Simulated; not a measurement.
# NbCuN2 (partly substituted structure): how the settings move a single-point run

Question: which choices in the input matter for NbCuN2 (partly substituted structure)?

Program: an electronic-structure code. Level of theory: reference: DFT PBE+U, plane waves, PAW, scalar-relativistic, collinear spin. These are calculated values, not measurements.

### Step 1. The system as given

The structure is triclinic, space group P1 (No. 1). The conventional cell has a = 3.144 Å, b = 3.153 Å, c = 6.111 Å, α = 89.85°, β = 75.14°, γ = 60.13°. Around Nb (site symmetry 1) lie 6 N at 1.92 to 2.09 Å. Cu (site symmetry 1) is surrounded by 2 N at 1.96 to 2.14 Å. N (site symmetry 1) has 1 Cu at 1.96 Å and 3 Nb at 1.97 to 2.09 Å as nearest neighbours. Around N (site symmetry 1) lie 3 Nb at 1.92 to 2.04 Å and 1 Cu at 2.14 Å.

Cell or atoms stand a little off a more symmetric structure (R-3m at a tolerance of 0.3 Å), so results at this geometry aren't those of that ideal crystal.

Structure file:

```
CELL_PARAMETERS angstrom
3.15507 0.00520 0.00795
-1.57303 2.72259 -0.00160
0.01173 -1.81171 5.83945
ATOMIC_POSITIONS crystal
Nb 0.50258 0.99523 0.49996
Cu 0.00549 0.01505 0.00693
N 0.12666 0.25106 0.34192
N 0.86896 0.77391 0.64055
```

### Step 2. The reference run

The input, input.yaml:

```yaml
crystal:
  lattice:
    - [3.155066, 0.005196, 0.007949]
    - [-1.573033, 2.722593, -0.001599]
    - [0.011734, -1.811708, 5.839453]
  atoms:
    - { symbol: Nb, position: [0.50258, 0.995227, 0.499957] }
    - { symbol: Cu, position: [0.005495, 0.01505, 0.006933] }
    - { symbol: "N", position: [0.126665, 0.251056, 0.341918] }
    - { symbol: "N", position: [0.868961, 0.77391, 0.640553] }
kpoints:
  mp_grid: { grid: [7, 7, 3], shift: [0.0, 0.0, 0.0] }
magnetization:
  spin_polarized: true
scf:
  occupations: { method: cold, width: 0.2155 }
hamiltonian:
  pseudopotentials: { kind: paw }
  xc: pbe
  hubbard:
    projectors: all-electron-ortho-atomic
    sites:
      - { species: Cu, l: d, u_eff: 2.19 }
      - { species: Nb, l: d, u_eff: 3.69 }
    double_counting: amf
basis:
  ecutwfc: 420
output:
  forces: true
  stress: true
  eigenvalues: true
```

Launch:

```sh
$ dft run input.yaml --threads 1 --pin off --max-ram 2560MiB --backend cpu --events-out ev --progress --plain --runs-dir out
```

The program printed (excerpt; [...] marks lines left out):

```text
Warning: RAYON_NUM_THREADS=1 ignored (pool sized by the plan → 1); use --threads N
Nb: projections on atomic orbitals take those of the free atom [Ar 3d10] 4s2 4p6 4d4 5s1, of charge +0.00 (hamiltonian.pseudopotentials.projection_atoms); the dataset's partial waves leave at most 4.9e-6 of an orbital's norm unspanned inside its sphere
Cu: projections on atomic orbitals take those of the free atom [Ne] 3s2 3p6 3d10 4s1, of charge +0.00 (hamiltonian.pseudopotentials.projection_atoms); the dataset's partial waves leave at most 2.0e-6 of an orbital's norm unspanned inside its sphere
N: projections on atomic orbitals take those of the free atom [He] 2s2 2p3, of charge +0.00 (hamiltonian.pseudopotentials.projection_atoms); the dataset's partial waves leave at most 9.3e-9 of an orbital's norm unspanned inside its sphere
band count auto-derived: 27 (N_el = 42.0; filled up to band 21; 26 by the electrons, moments and atoms)
[...]
Pseudopotentials: kind: paw
Pseudopotential: Nb, paw, valence charge 13, recommended cutoff 420 eV (normal), Nb.paw
Pseudopotential: Cu, paw, valence charge 19, recommended cutoff 420 eV (normal), Cu.paw
Pseudopotential: N, paw, valence charge 5, recommended cutoff 420 eV (normal), N.paw
Functional definition: PBE
[...]
Crystal: 4 atoms, lattice volume = 50.222 Å³
Basis set: ecut = 420 eV, 991 PW (Γ), exchange–correlation on 48×48×90 points (8 copies of the dense FFT grid, shifted against one another)
[...]
SCF converged after 17 iterations
Magnetization: 0.0000 μB (21.0000 up, 21.0000 down)
Absolute magnetization: 0.0000 μB (∫|ρ↑−ρ↓|)
Spin contamination: 0.0000 ħ² per cell (⟨S²⟩ above its minimum at these occupations)
Per-site moments (μB) at R_I (Å): [(0.0, 0.7911346594212741), (0.0, 0.8073073390164087), (0.0, 0.8073073390164087), (0.0, 0.7911346594212741)]
Free energy (F): -11946.148207 eV
F+E_penalty+E_count: -11946.148208 eV  (lagrangian_ev)
[...]
E sigma→0 (E₀):  -11946.148207 eV
Entropy (-TS):   0.000000 eV (0.000 meV/atom)
Fermi energy:    12.753350 eV
Smearing:        width narrowed from 0.2155 eV (input) to 0.1790 eV after iteration 15, whose occupations did not sum to the number of electrons (Fermi level in a gap)
Step filling:    the computed levels leave a gap of 1.2733 eV = 7.1 smearing widths at the electron count; against every level under it full and every level over it empty, smearing changes F+E_penalty+E_count by +8.60e-8 meV and its σ→0 estimate by -3.43e-6 meV
[...]
DFT+U double counting: amf (around mean field; hamiltonian.hubbard.double_counting)
--- Forces (eV/Å), atoms counted from 1 ---
  atom   1  Nb    -0.58758644     0.63570242    -0.37055173
  atom   2  Cu    -0.08569442     0.08089333    -0.46857188
  atom   3  N     -0.42026498    -0.54819467    -4.62414821
  atom   4  N      1.09354589    -0.16840094     5.46326302
[...]
--- Stress (GPa, compression-positive) ---
       20.934893      -2.786938       3.768370
       -2.786938      21.621097       1.060245
        3.768370       1.060245       3.972020
  P = ⅓ Tr σ = 15.5093 GPa (155.093 kbar)
--- Band table (eV; the first three rows and the last of 148) ---
[... band rows left out ...]
[...]
Occupation matrices written to <dir>
```

Wall time 23 s (1 thread of Arm Neoverse V2, shared host); peak memory 0.54 GiB.

### Step 3. Variant: occupations.method gaussian, occupations.width 0.001, xc lda

input.yaml: that of step 2 with these lines changed.

```diff
@@ -15,6 +15,6 @@
 scf:
-  occupations: { method: cold, width: 0.2155 }
+  occupations: { method: gaussian, width: 0.001 }
 hamiltonian:
   pseudopotentials: { kind: paw }
-  xc: pbe
+  xc: lda
   hubbard:
```

Launch:

```sh
$ dft run input.yaml --threads 1 --pin off --max-ram 2560MiB --backend cpu --events-out ev --progress --plain --runs-dir out
```

The program printed (excerpt; [...] marks lines left out):

```text
Warning: RAYON_NUM_THREADS=1 ignored (pool sized by the plan → 1); use --threads N
Nb: projections on atomic orbitals take those of the free atom [Ar 3d10] 4s2 4p6 4d4 5s1, of charge +0.00 (hamiltonian.pseudopotentials.projection_atoms); the dataset's partial waves leave at most 4.9e-6 of an orbital's norm unspanned inside its sphere
Cu: projections on atomic orbitals take those of the free atom [Ne] 3s2 3p6 3d10 4s1, of charge +0.00 (hamiltonian.pseudopotentials.projection_atoms); the dataset's partial waves leave at most 2.0e-6 of an orbital's norm unspanned inside its sphere
N: projections on atomic orbitals take those of the free atom [He] 2s2 2p3, of charge +0.00 (hamiltonian.pseudopotentials.projection_atoms); the dataset's partial waves leave at most 9.3e-9 of an orbital's norm unspanned inside its sphere
band count auto-derived: 27 (N_el = 42.0; filled up to band 21; 26 by the electrons, moments and atoms)
[...]
Absolute magnetization: 0.0000 μB (∫|ρ↑−ρ↓|)
Spin contamination: 0.0000 ħ² per cell (⟨S²⟩ above its minimum at these occupations)
Per-site moments (μB) at R_I (Å): [(0.0, 0.7911346594212741), (0.0, 0.8073073390164087), (0.0, 0.8073073390164087), (0.0, 0.7911346594212741)]
Free energy (F): -11747.041465 eV
[...]
E sigma→0 (E₀):  -11747.041465 eV
Fermi energy:    12.246492 eV
[...]
DFT+U double counting: amf (around mean field; hamiltonian.hubbard.double_counting)
--- Forces (eV/Å), atoms counted from 1 ---
  atom   1  Nb    -0.56457595     0.60111999    -0.36348206
  atom   2  Cu    -0.08956406     0.08897648    -0.31796326
  atom   3  N     -0.42019202    -0.53135820    -4.55224019
  atom   4  N      1.07433515    -0.15874306     5.23368460
[...]
--- Stress (GPa, compression-positive) ---
       10.771097      -2.701112       3.614101
       -2.701112      11.380392       0.972512
        3.614102       0.972512      -7.733797
  P = ⅓ Tr σ = 4.8059 GPa (48.059 kbar)
--- Band table (eV; the first three rows and the last of 148) ---
[... band rows left out ...]
[...]
Occupation matrices written to <dir>
```

Wall time 23 s (1 thread of Arm Neoverse V2, shared host); peak memory 0.54 GiB.

A change of functional puts the total energy on another scale; the pressure goes from 15.5 to 4.8 GPa, the gap on the mesh goes from 1.27 to 1.21 eV and the largest force goes from 5.57 to 5.35 eV/Å. The smearing changed too.

### Step 4. Changed: ecutwfc 200 eV

input.yaml: that of step 2 with these lines changed.

```diff
@@ -26,3 +26,3 @@
 basis:
-  ecutwfc: 420
+  ecutwfc: "200 eV"
 output:
@@ -31 +31,5 @@
   eigenvalues: true
+  write_density: true
+  write_potential: true
+  elf: true
+  volumetric_format: npy
```

Launch:

```sh
$ dft run input.yaml --threads 1 --pin off --max-ram 2560MiB --backend cpu --events-out ev --progress --plain --runs-dir out
```

The program printed (excerpt; [...] marks lines left out):

```text
Warning: basis.ecutwfc = 200 eV is below the records' recommended 420 eV, and the density's cutoff is lower with it unless basis.ecutrho_ratio is high enough to keep the records' density cutoff: compare with a run at a higher cutoff
Warning: RAYON_NUM_THREADS=1 ignored (pool sized by the plan → 1); use --threads N
Nb: projections on atomic orbitals take those of the free atom [Ar 3d10] 4s2 4p6 4d4 5s1, of charge +0.00 (hamiltonian.pseudopotentials.projection_atoms); the dataset's partial waves leave at most 4.9e-6 of an orbital's norm unspanned inside its sphere
Cu: projections on atomic orbitals take those of the free atom [Ne] 3s2 3p6 3d10 4s1, of charge +0.00 (hamiltonian.pseudopotentials.projection_atoms); the dataset's partial waves leave at most 2.0e-6 of an orbital's norm unspanned inside its sphere
[...]
E sigma→0 (E₀):  -11923.103925 eV
Fermi energy:    12.680153 eV
Smearing:        width narrowed from 0.2155 eV (input) to 0.1890 eV after iteration 15, whose occupations did not sum to the number of electrons (Fermi level in a gap)
Step filling:    the computed levels leave a gap of 1.3913 eV = 7.4 smearing widths at the electron count; against every level under it full and every level over it empty, smearing changes F+E_penalty+E_count by -1.88e-8 meV and its σ→0 estimate by -3.05e-6 meV
[...]
DFT+U double counting: amf (around mean field; hamiltonian.hubbard.double_counting)
--- Forces (eV/Å), atoms counted from 1 ---
  atom   1  Nb    -1.11449508     1.35056034    -0.57789258
  atom   2  Cu    -0.08451631     0.02342327    -1.52922432
  atom   3  N     -0.36410603    -0.94181576    -4.02537640
  atom   4  N      1.56311670    -0.43215122     6.13226565
[...]
--- Stress (GPa, compression-positive) ---
       32.614870      -4.563368       5.199121
       -4.563368      34.395432       2.159667
        5.199121       2.159666      13.665652
  P = ⅓ Tr σ = 26.8920 GPa (268.920 kbar)
--- Band table (eV; the first three rows and the last of 148) ---
[... band rows left out ...]
[...]
Occupation matrices written to <dir>
```

Wall time 12 s (1 thread of Arm Neoverse V2, shared host); peak memory 0.37 GiB.

Changing the cutoff moves the energy by +5.76 eV/atom, and the pressure goes from 15.5 to 26.9 GPa, the gap on the mesh goes from 1.27 to 1.39 eV and the largest force goes from 5.57 to 6.34 eV/Å. The lower cutoff gives the higher energy: the smaller basis describes the state less well. The log warns that the cutoff is under what these potentials recommend, so the shift is basis error. The variant is not converged in its settings.

(Part 1 of 2 ends here.)
